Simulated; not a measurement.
## Charge transition levels of V started on a Ga site in wurtzite GaN

Supercell of 96 atoms (a = 9.548 Å, b = 11.025 Å, c = 10.371 Å, α = 90.00°, β = 90.00°, γ = 90.00°), the single k point (¼, ¼, ¼) without its symmetry partners, the program with PAW and plane waves, without spin–orbit coupling. Each charge state was relaxed with PBEsol; where several starts ran, each row takes the lowest. The valence top and gap of the host come from its small cell on a dense mesh, with the band extrema sought between the mesh points, lined up by the mean potential. Energies hold the monopole and alignment terms (assumed dielectric constant 9.5) and put the Fermi level at the host's valence top.

PBEsol (host gap 1.87 eV):

```tsv
charge	energy less that of q = +2 (eV)	moment (μB)	nearest atoms to the placed atom or the middle of the vacant sites (Å)
+2	0.000	0.0	N 1.82, N 1.83, N 1.83, N 1.83
+1	0.925	1.0	N 1.89, N 1.89, N 1.89, N 1.90
0*	2.546	2.0	N 1.95, N 1.95, N 1.95, N 1.99
−1*	5.531	2.9	N 1.95, N 1.95, N 1.96, N 1.99
```

Where do the PBEsol transition levels lie? A level (q/q′) is [E(q′) − E(q)]/(q − q′).

Among the charges computed, from the valence top: (+2/+1) at 0.92 eV; (+1/0) at 1.62 eV (with a starred state); (0/−1) at 2.99 eV (with a starred state), above the gap.

* the charge sits partly or wholly in a band of the host, so this cell can't place a level with this state, and a match or miss with it says little.

A level within a few tenths of an eV of an edge may be shallow, or near the edge only because that functional's gap is too small. A cell of this size at one k point can't place a shallow carrier.

Semilocal functionals tend to spread a hole or an electron that a hybrid traps.

By PBEsol the host's top filled band at this k point lies 0.13 eV below the valence top and its lowest empty band 1.00 eV above the conduction edge. A charge in those bands shifts the levels by as much, and the point-charge term doesn't apply to it.

A level outside the gap means that one of its two charge states isn't stable for a Fermi level in the gap, in this cell.

Substitutional V has a deep donor level, (+2/+1), near the middle of the PBEsol gap. Counted against Ga³⁺, the +2 centre is formally V⁵⁺ with an empty d shell, and the +1 centre is V⁴⁺ with one d electron, in line with moments of 0.0 and 1.0 μB. The level therefore marks the filling of a vanadium 3d orbital, not of a hydrogenic state. In a near-tetrahedral nitride field this electron enters the e-derived orbitals, which are weakly π-antibonding towards N. Together with the weaker attraction between the less oxidised metal and its anions, this explains why the shortest V–N distances grow from 1.82–1.83 to 1.89–1.90 Å.

The neutral moment would suit d² V³⁺, but the −1 moment isn't good evidence for d³ V²⁺: the V–N distances barely change on adding that electron, which suggests that it sits largely in the conduction band with its spin parallel to the d electrons. No acceptor level of V is therefore established. Without formation energies, the preference for the Ga site also remains open.

Wall time of the runs, where recorded: PBEsol single point (4 runs), 1.6 to 21 s each on 2 to 8 threads, plus one NVIDIA GB300 GPU for 2 of the runs; PBEsol relaxation (4 runs, 96 atoms), 7 to 14 s each on one NVIDIA GB200 or GB300 GPU, with 8 threads. They ran on 2 to 8 threads of Arm Neoverse V2 (where recorded), plus one NVIDIA GB200 or GB300 GPU for 6 of the runs. The times give a sense of scale, and aren't a controlled comparison. Some machines were shared with other jobs. The program was a development build.
